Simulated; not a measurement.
**LaTl3 (AuCu3 type): zero-pressure volume and bulk modulus with revPBE + D3(BJ)**

Aim: take the cell of LaTl3 (AuCu3 type) to zero pressure with revPBE + D3(BJ), then fit an equation of state.

Method: DFT revPBE + D3(BJ), scalar-relativistic, plane waves, PAW.

1 further run of the same task is left out (it didn't finish).

### 1 The structure to begin with

The structure is cubic, space group Pm-3m (No. 221). The conventional cell has a = 4.799 Å, b = 4.799 Å, c = 4.799 Å, α = 90.00°, β = 90.00°, γ = 90.00°. Around La (site symmetry m-3m) lie 12 Tl at 3.39 Å. Tl (site symmetry 4/mmm) has 4 La at 3.39 Å and 8 Tl at 3.39 Å as nearest neighbours.

As a file:

```
La Tl
1.0
     4.79900    0.00000    0.00000
     0.00000    4.79900    0.00000
     0.00000    0.00000    4.79900
La Tl
1 3
Direct
  0.00000 0.00000 0.00000
  0.00000 0.50000 0.50000
  0.50000 0.50000 0.00000
  0.50000 0.00000 0.50000
```

An earlier run on this cell at PBE gave 3.42 GPa at 27.631 Å³/atom (6×6×6 mesh), metallic. The cell is compressed at this level.

### 2 At the given cell

Input file input.yaml:

```yaml
crystal:
  lattice:
    - [4.7989986337, 0.0, 0.0]
    - [0.0, 4.7989986337, 0.0]
    - [0.0, 0.0, 4.7989986337]
  atoms:
    - { symbol: La, position: [0.0, 0.0, 0.0] }
    - { symbol: Tl, position: [0.0, 0.5, 0.5] }
    - { symbol: Tl, position: [0.5, 0.5, 0.0] }
    - { symbol: Tl, position: [0.5, 0.0, 0.5] }
basis:
  ecutwfc: 420
  ecutrho_ratio: 4
kpoints:
  mp_grid: { grid: [6, 6, 6] }
hamiltonian:
  xc: revpbe
  dispersion: d3bj
scf:
  occupations: { method: gaussian, width: 0.05 }
output:
  forces: true
  stress: true
  eigenvalues: true
```

Run with:

```
> dft run input.yaml --threads 4 --pin off --max-ram 6144MiB --backend cpu --events-out ev --progress --plain --runs-dir out
```

Log, cut to the lines that bear on the results:

```text
Warning: RAYON_NUM_THREADS=4 ignored (pool sized by the plan → 4); use --threads N
[...]
Pseudopotentials: kind: paw
Pseudopotential: La, paw, valence charge 11, recommended cutoff 420 eV (normal), La.paw
Pseudopotential: Tl, paw, valence charge 13, recommended cutoff 420 eV (normal), Tl.paw
Functional definition: revPBE
[...]
Crystal: 4 atoms, lattice volume = 110.523 Å³
Basis set: ecut = 420 eV, 2109 PW (Γ), exchange–correlation on 72×72×72 points (8 copies of the dense FFT grid, shifted against one another)
Bands: 30, of which v1, the nominal top of the filled ones, is band 25 counted from 1 (24 counted from 0)
Symmetry: 48 space group operations
Space group: Pm-3m (ITA 221), of the structure as read, at distance tolerance 4.8e-5 Å
k-points: 20 of 216
[...]
SCF iter   1: F=—  HF=-40625.360010 eV  |F-HF|=—  |Δ(HF+E_count)|=         —  Δρ=2.21e-3  dr2=1.13e-2  ethr=1.77e-3  ⟨swp⟩=4.8  Hψ=2455  notcnv=0
[...]
SCF iter   6: F=-40625.356671 eV  HF=-40625.356671 eV  |F-HF|=5.86e-9  |Δ(HF+E_count)|=   2.36e-9  Δρ=3.91e-6  dr2=1.33e-8  ethr=2.00e-10  ⟨swp⟩=8.1  Hψ=2753  notcnv=0
[...]
SCF converged after 6 iterations
Free energy (F): -40625.356671 eV
[...]
E sigma→0 (E₀):  -40625.355516 eV
Entropy (-TS):   -0.002310 eV (-0.577 meV/atom)
Fermi energy:    12.081715 eV
[...]
--- Forces (eV/Å), atoms counted from 1 ---
  atom   1  La    -0.00000000     0.00000000     0.00000000
  atom   2  Tl     0.00000000     0.00000000     0.00000000
  atom   3  Tl     0.00000000    -0.00000000    -0.00000000
  atom   4  Tl     0.00000000    -0.00000000    -0.00000000
[...]
--- Stress (GPa, compression-positive) ---
        0.577770       0.000000       0.000000
        0.000000       0.577770      -0.000000
        0.000000       0.000000       0.577770
  P = ⅓ Tr σ = 0.5778 GPa (5.778 kbar)
--- Band table (eV; the first three rows and the last of 20) ---
[...]
```

Wall time 0.67 s (4 threads of Intel Xeon 6975P-C (Granite Rapids), shared host); peak memory 0.49 GiB.

In short: volume 27.631 Å³/atom, pressure 0.58 GPa, a metal on this mesh.

### 3 Stepping to 27.741 Å³/atom

input.yaml: that of step 2 with these lines changed.

```diff
@@ -2,5 +2,5 @@
   lattice:
-    - [4.7989986337, 0.0, 0.0]
-    - [0.0, 4.7989986337, 0.0]
-    - [0.0, 0.0, 4.7989986337]
+    - [4.8053887859, 0.0, 0.0]
+    - [0.0, 4.8053887859, 0.0]
+    - [0.0, 0.0, 4.8053887859]
   atoms:
```

Run with:

```
> dft run input.yaml --threads 4 --pin off --max-ram 6144MiB --backend cpu --events-out ev --progress --plain --runs-dir out
```

Log, cut to the lines that bear on the results:

```text
Warning: RAYON_NUM_THREADS=4 ignored (pool sized by the plan → 4); use --threads N
[...]
[... 4 set-up lines as earlier in the session ...]
[...]
Crystal: 4 atoms, lattice volume = 110.965 Å³
Basis set: ecut = 420 eV, 2109 PW (Γ), exchange–correlation on 72×72×72 points (8 copies of the dense FFT grid, shifted against one another)
Bands: 30, of which v1, the nominal top of the filled ones, is band 25 counted from 1 (24 counted from 0)
[... 2 set-up lines as earlier in the session ...]
k-points: 20 of 216
[...]
SCF iter   1: F=—  HF=-40625.361709 eV  |F-HF|=—  |Δ(HF+E_count)|=         —  Δρ=2.20e-3  dr2=1.11e-2  ethr=1.77e-3  ⟨swp⟩=5.0  Hψ=2455  notcnv=0
[...]
SCF iter   6: F=-40625.357957 eV  HF=-40625.357957 eV  |F-HF|=2.86e-9  |Δ(HF+E_count)|=   1.48e-8  Δρ=3.80e-6  dr2=1.33e-8  ethr=2.00e-10  ⟨swp⟩=8.0  Hψ=2765  notcnv=0
[...]
SCF converged after 6 iterations
Free energy (F): -40625.357957 eV
[...]
E sigma→0 (E₀):  -40625.356800 eV
Entropy (-TS):   -0.002314 eV (-0.579 meV/atom)
Fermi energy:    12.024109 eV
[...]
--- Forces (eV/Å), atoms counted from 1 ---
  atom   1  La    -0.00000000     0.00000000    -0.00000000
  atom   2  Tl     0.00000000    -0.00000000    -0.00000000
  atom   3  Tl     0.00000000    -0.00000000     0.00000000
  atom   4  Tl     0.00000000    -0.00000000     0.00000000
[...]
--- Stress (GPa, compression-positive) ---
        0.362354       0.000000       0.000000
        0.000000       0.362354      -0.000000
        0.000000       0.000000       0.362354
  P = ⅓ Tr σ = 0.3624 GPa (3.624 kbar)
--- Band table (eV; the first three rows and the last of 20) ---
[...]
```

It took 0.71 s on 4 threads of Intel Xeon 6975P-C (Granite Rapids), shared host; peak memory 0.5 GiB.

Read off: volume 27.741 Å³/atom, pressure 0.36 GPa, a metal on this mesh.

### 4 Stepping to 27.933 Å³/atom

input.yaml: that of step 3 with these lines changed.

```diff
@@ -2,5 +2,5 @@
   lattice:
-    - [4.8053887859, 0.0, 0.0]
-    - [0.0, 4.8053887859, 0.0]
-    - [0.0, 0.0, 4.8053887859]
+    - [4.8164236729, 0.0, 0.0]
+    - [0.0, 4.8164236729, 0.0]
+    - [0.0, 0.0, 4.8164236729]
   atoms:
```

Run with:

```
> dft run input.yaml --threads 4 --pin off --max-ram 6144MiB --backend cpu --events-out ev --progress --plain --runs-dir out
```

Log, cut to the lines that bear on the results:

```text
Warning: RAYON_NUM_THREADS=4 ignored (pool sized by the plan → 4); use --threads N
[...]
[... 4 set-up lines as earlier in the session ...]
[...]
Crystal: 4 atoms, lattice volume = 111.731 Å³
Basis set: ecut = 420 eV, 2109 PW (Γ), exchange–correlation on 72×72×72 points (8 copies of the dense FFT grid, shifted against one another)
Bands: 30, of which v1, the nominal top of the filled ones, is band 25 counted from 1 (24 counted from 0)
[... 2 set-up lines as earlier in the session ...]
k-points: 20 of 216
[...]
SCF iter   1: F=—  HF=-40625.362672 eV  |F-HF|=—  |Δ(HF+E_count)|=         —  Δρ=2.17e-3  dr2=1.09e-2  ethr=1.77e-3  ⟨swp⟩=4.8  Hψ=2448  notcnv=0
[...]
SCF iter   6: F=-40625.358820 eV  HF=-40625.358820 eV  |F-HF|=6.84e-9  |Δ(HF+E_count)|=   1.22e-8  Δρ=3.42e-6  dr2=9.85e-9  ethr=2.00e-10  ⟨swp⟩=8.0  Hψ=2755  notcnv=0
[...]
SCF converged after 6 iterations
Free energy (F): -40625.358820 eV
[...]
E sigma→0 (E₀):  -40625.357658 eV
Entropy (-TS):   -0.002325 eV (-0.581 meV/atom)
Fermi energy:    11.925337 eV
[...]
--- Forces (eV/Å), atoms counted from 1 ---
  atom   1  La    -0.00000000     0.00000000     0.00000000
  atom   2  Tl     0.00000000    -0.00000000     0.00000000
  atom   3  Tl    -0.00000000    -0.00000000     0.00000000
  atom   4  Tl     0.00000000    -0.00000000     0.00000000
[...]
--- Stress (GPa, compression-positive) ---
        0.001114      -0.000000       0.000000
       -0.000000       0.001114       0.000000
        0.000000       0.000000       0.001114
  P = ⅓ Tr σ = 0.0011 GPa (0.011 kbar)
--- Band table (eV; the first three rows and the last of 20) ---
[...]
```

Run time: 0.77 s. Hardware: 4 threads of Intel Xeon 6975P-C (Granite Rapids), shared host; peak memory 0.5 GiB.

Result: volume 27.933 Å³/atom, pressure 0.00 GPa, metallic.

### 5 Volume × 0.98 of the new zero

input.yaml: that of step 4 with these lines changed.

```diff
@@ -2,5 +2,5 @@
   lattice:
-    - [4.8164236729, 0.0, 0.0]
-    - [0.0, 4.8164236729, 0.0]
-    - [0.0, 0.0, 4.8164236729]
+    - [4.7840977078, 0.0, 0.0]
+    - [0.0, 4.7840977078, 0.0]
+    - [0.0, 0.0, 4.7840977078]
   atoms:
```

Run with:

```
> dft run input.yaml --threads 4 --pin off --max-ram 6144MiB --backend cpu --events-out ev --progress --plain --runs-dir out
```

Log, cut to the lines that bear on the results:

```text
Warning: RAYON_NUM_THREADS=4 ignored (pool sized by the plan → 4); use --threads N
[...]
[... 4 set-up lines as earlier in the session ...]
[...]
Crystal: 4 atoms, lattice volume = 109.496 Å³
Basis set: ecut = 420 eV, 2103 PW (Γ), exchange–correlation on 64×64×64 points (8 copies of the dense FFT grid, shifted against one another)
Bands: 30, of which v1, the nominal top of the filled ones, is band 25 counted from 1 (24 counted from 0)
[... 2 set-up lines as earlier in the session ...]
k-points: 20 of 216
[...]
SCF iter   1: F=—  HF=-40625.354638 eV  |F-HF|=—  |Δ(HF+E_count)|=         —  Δρ=2.24e-3  dr2=1.16e-2  ethr=1.77e-3  ⟨swp⟩=5.0  Hψ=2484  notcnv=0
[...]
SCF iter   6: F=-40625.351285 eV  HF=-40625.351285 eV  |F-HF|=5.89e-9  |Δ(HF+E_count)|=   7.72e-9  Δρ=3.56e-6  dr2=1.01e-8  ethr=2.00e-10  ⟨swp⟩=8.2  Hψ=2763  notcnv=0
[...]
SCF converged after 6 iterations
Free energy (F): -40625.351285 eV
[...]
E sigma→0 (E₀):  -40625.350129 eV
Entropy (-TS):   -0.002312 eV (-0.578 meV/atom)
Fermi energy:    12.217302 eV
[...]
--- Forces (eV/Å), atoms counted from 1 ---
  atom   1  La    -0.00000000    -0.00000000    -0.00000000
  atom   2  Tl     0.00000000    -0.00000000     0.00000000
  atom   3  Tl     0.00000000    -0.00000000     0.00000000
  atom   4  Tl    -0.00000000    -0.00000000    -0.00000000
[...]
--- Stress (GPa, compression-positive) ---
        1.098223       0.000000       0.000000
       -0.000000       1.098223       0.000000
        0.000000       0.000000       1.098223
  P = ⅓ Tr σ = 1.0982 GPa (10.982 kbar)
--- Band table (eV; the first three rows and the last of 20) ---
[...]
```

Wall time 0.69 s (4 threads of Intel Xeon 6975P-C (Granite Rapids), shared host); peak memory 0.47 GiB.

Result: volume 27.374 Å³/atom, pressure 1.10 GPa, metallic.

### 6 Volume × 1.02 of the new zero

input.yaml: that of step 5 with these lines changed.

```diff
@@ -2,5 +2,5 @@
   lattice:
-    - [4.7840977078, 0.0, 0.0]
-    - [0.0, 4.7840977078, 0.0]
-    - [0.0, 0.0, 4.7840977078]
+    - [4.848321448, 0.0, 0.0]
+    - [0.0, 4.848321448, 0.0]
+    - [0.0, 0.0, 4.848321448]
   atoms:
```

Run with:

```
> dft run input.yaml --threads 4 --pin off --max-ram 6144MiB --backend cpu --events-out ev --progress --plain --runs-dir out
```

Log, cut to the lines that bear on the results:

```text
Warning: RAYON_NUM_THREADS=4 ignored (pool sized by the plan → 4); use --threads N
[...]
[... 4 set-up lines as earlier in the session ...]
[...]
Crystal: 4 atoms, lattice volume = 113.966 Å³
Basis set: ecut = 420 eV, 2205 PW (Γ), exchange–correlation on 72×72×72 points (8 copies of the dense FFT grid, shifted against one another)
Bands: 30, of which v1, the nominal top of the filled ones, is band 25 counted from 1 (24 counted from 0)
[... 2 set-up lines as earlier in the session ...]
k-points: 20 of 216
[...]
SCF iter   1: F=—  HF=-40625.355048 eV  |F-HF|=—  |Δ(HF+E_count)|=         —  Δρ=2.12e-3  dr2=1.01e-2  ethr=1.77e-3  ⟨swp⟩=5.0  Hψ=2453  notcnv=0
[...]
SCF iter   6: F=-40625.351924 eV  HF=-40625.351924 eV  |F-HF|=7.47e-9  |Δ(HF+E_count)|=   1.38e-8  Δρ=3.38e-6  dr2=8.88e-9  ethr=2.00e-10  ⟨swp⟩=7.9  Hψ=2770  notcnv=0
[...]
SCF converged after 6 iterations
Free energy (F): -40625.351924 eV
[...]
E sigma→0 (E₀):  -40625.350741 eV
Entropy (-TS):   -0.002367 eV (-0.592 meV/atom)
Fermi energy:    11.644894 eV
[...]
--- Forces (eV/Å), atoms counted from 1 ---
  atom   1  La    -0.00000000     0.00000000     0.00000000
  atom   2  Tl     0.00000000     0.00000000     0.00000000
  atom   3  Tl     0.00000000     0.00000000    -0.00000000
  atom   4  Tl     0.00000000    -0.00000000    -0.00000000
[...]
--- Stress (GPa, compression-positive) ---
       -0.969689      -0.000000       0.000000
       -0.000000      -0.969689       0.000000
        0.000000       0.000000      -0.969689
  P = ⅓ Tr σ = -0.9697 GPa (-9.697 kbar)
--- Band table (eV; the first three rows and the last of 20) ---
[...]
```

Wall time 0.69 s (4 threads of Intel Xeon 6975P-C (Granite Rapids), shared host); peak memory 0.5 GiB.

Read off: volume 28.491 Å³/atom, pressure -0.97 GPa, metallic.

### 7 Volume × 0.96 of the new zero

input.yaml: that of step 6 with these lines changed.

```diff
@@ -2,5 +2,5 @@
   lattice:
-    - [4.848321448, 0.0, 0.0]
-    - [0.0, 4.848321448, 0.0]
-    - [0.0, 0.0, 4.848321448]
+    - [4.7513288869, 0.0, 0.0]
+    - [0.0, 4.7513288869, 0.0]
+    - [0.0, 0.0, 4.7513288869]
   atoms:
```

Run with:

```
> dft run input.yaml --threads 4 --pin off --max-ram 6144MiB --backend cpu --events-out ev --progress --plain --runs-dir out
```

Log, cut to the lines that bear on the results:

```text
Warning: RAYON_NUM_THREADS=4 ignored (pool sized by the plan → 4); use --threads N
[...]
[... 4 set-up lines as earlier in the session ...]
[...]
Crystal: 4 atoms, lattice volume = 107.262 Å³
Basis set: ecut = 420 eV, 2103 PW (Γ), exchange–correlation on 64×64×64 points (8 copies of the dense FFT grid, shifted against one another)
Bands: 30, of which v1, the nominal top of the filled ones, is band 25 counted from 1 (24 counted from 0)
[... 2 set-up lines as earlier in the session ...]
k-points: 20 of 216
[...]
SCF iter   1: F=—  HF=-40625.331361 eV  |F-HF|=—  |Δ(HF+E_count)|=         —  Δρ=2.30e-3  dr2=1.24e-2  ethr=1.77e-3  ⟨swp⟩=4.9  Hψ=2475  notcnv=0
[...]
SCF iter   7: F=-40625.327543 eV  HF=-40625.327543 eV  |F-HF|=4.22e-9  |Δ(HF+E_count)|=   1.00e-7  Δρ=2.89e-6  dr2=1.15e-8  ethr=2.00e-10  ⟨swp⟩=4.1  Hψ=1874  notcnv=0
[...]
SCF converged after 7 iterations
Free energy (F): -40625.327543 eV
[...]
E sigma→0 (E₀):  -40625.326313 eV
Entropy (-TS):   -0.002460 eV (-0.615 meV/atom)
Fermi energy:    12.522461 eV
[...]
--- Forces (eV/Å), atoms counted from 1 ---
  atom   1  La    -0.00000000     0.00000000     0.00000000
  atom   2  Tl     0.00000000     0.00000000     0.00000000
  atom   3  Tl     0.00000000    -0.00000000     0.00000000
  atom   4  Tl    -0.00000000    -0.00000000     0.00000000
[...]
--- Stress (GPa, compression-positive) ---
        2.334397       0.000000       0.000000
        0.000000       2.334397       0.000000
        0.000000       0.000000       2.334397
  P = ⅓ Tr σ = 2.3344 GPa (23.344 kbar)
--- Band table (eV; the first three rows and the last of 20) ---
[...]
```

Run time: 0.68 s. Hardware: 4 threads of Intel Xeon 6975P-C (Granite Rapids), shared host; peak memory 0.48 GiB.

In short: volume 26.815 Å³/atom, pressure 2.33 GPa, no gap.

### 8 Volume × 1.04 of the new zero

input.yaml: that of step 7 with these lines changed.

```diff
@@ -2,5 +2,5 @@
   lattice:
-    - [4.7513288869, 0.0, 0.0]
-    - [0.0, 4.7513288869, 0.0]
-    - [0.0, 0.0, 4.7513288869]
+    - [4.879804937, 0.0, 0.0]
+    - [0.0, 4.879804937, 0.0]
+    - [0.0, 0.0, 4.879804937]
   atoms:
```

Run with:

```
> dft run input.yaml --threads 4 --pin off --max-ram 6144MiB --backend cpu --events-out ev --progress --plain --runs-dir out
```

Log, cut to the lines that bear on the results:

```text
Warning: RAYON_NUM_THREADS=4 ignored (pool sized by the plan → 4); use --threads N
[...]
[... 4 set-up lines as earlier in the session ...]
[...]
Crystal: 4 atoms, lattice volume = 116.200 Å³
Basis set: ecut = 420 eV, 2301 PW (Γ), exchange–correlation on 72×72×72 points (8 copies of the dense FFT grid, shifted against one another)
Bands: 30, of which v1, the nominal top of the filled ones, is band 25 counted from 1 (24 counted from 0)
[... 1 set-up line as earlier in the session ...]
Space group: Pm-3m (ITA 221), of the structure as read, at distance tolerance 4.9e-5 Å
k-points: 20 of 216
[...]
SCF iter   1: F=—  HF=-40625.335891 eV  |F-HF|=—  |Δ(HF+E_count)|=         —  Δρ=2.05e-3  dr2=9.21e-3  ethr=1.77e-3  ⟨swp⟩=5.0  Hψ=2422  notcnv=0
[...]
SCF iter   6: F=-40625.332302 eV  HF=-40625.332302 eV  |F-HF|=4.39e-9  |Δ(HF+E_count)|=   2.37e-8  Δρ=3.41e-6  dr2=1.11e-8  ethr=2.00e-10  ⟨swp⟩=8.0  Hψ=2774  notcnv=0
[...]
SCF converged after 6 iterations
Free energy (F): -40625.332302 eV
[...]
E sigma→0 (E₀):  -40625.331097 eV
Entropy (-TS):   -0.002411 eV (-0.603 meV/atom)
Fermi energy:    11.375169 eV
[...]
--- Forces (eV/Å), atoms counted from 1 ---
  atom   1  La    -0.00000000     0.00000000    -0.00000000
  atom   2  Tl     0.00000000     0.00000000     0.00000000
  atom   3  Tl     0.00000000    -0.00000000    -0.00000000
  atom   4  Tl     0.00000000    -0.00000000    -0.00000000
[...]
--- Stress (GPa, compression-positive) ---
       -1.828093       0.000000       0.000000
        0.000000      -1.828093      -0.000000
        0.000000       0.000000      -1.828093
  P = ⅓ Tr σ = -1.8281 GPa (-18.281 kbar)
--- Band table (eV; the first three rows and the last of 20) ---
[...]
```

Wall time 0.73 s (4 threads of Intel Xeon 6975P-C (Granite Rapids), shared host); peak memory 0.49 GiB.

Read off: volume 29.050 Å³/atom, pressure -1.83 GPa, no gap.

### 9 Energy and pressure against volume

Energies have the smearing extrapolated to zero and count from the lowest point.

```csv
volume (Å³/atom),energy (meV/atom),pressure (GPa)
26.815,7.84,2.33
27.374,1.88,1.10
27.933,0.00,0.00
28.491,1.73,-0.97
29.050,6.64,-1.83
```

volume (Å³/atom), energy (meV/atom) and a bar:
```
    26.82        7.8 ##############################
    27.37        1.9 #######
    27.93        0.0 
    28.49        1.7 #######
    29.05        6.6 #########################
```

### 10 Results

| quantity | value |
| --- | --- |
| V0 | 27.933 Å³/atom |
| B0 | 52 GPa |
| gap on the mesh | none (metal) |
| dispersion energy | -691 meV/atom |
| time in all | 4.9 s |

What this shows: revPBE + D3(BJ) puts the minimum at 27.93 Å³/atom, +1.1 % from the cell given, which stood at 3.4 GPa under PBE, with a bulk modulus of 52 GPa. The PAW datasets were made for PBE. Spin–orbit coupling is left out, though the cell holds Tl; in elements this heavy it can shift levels and gaps by tenths of an eV.
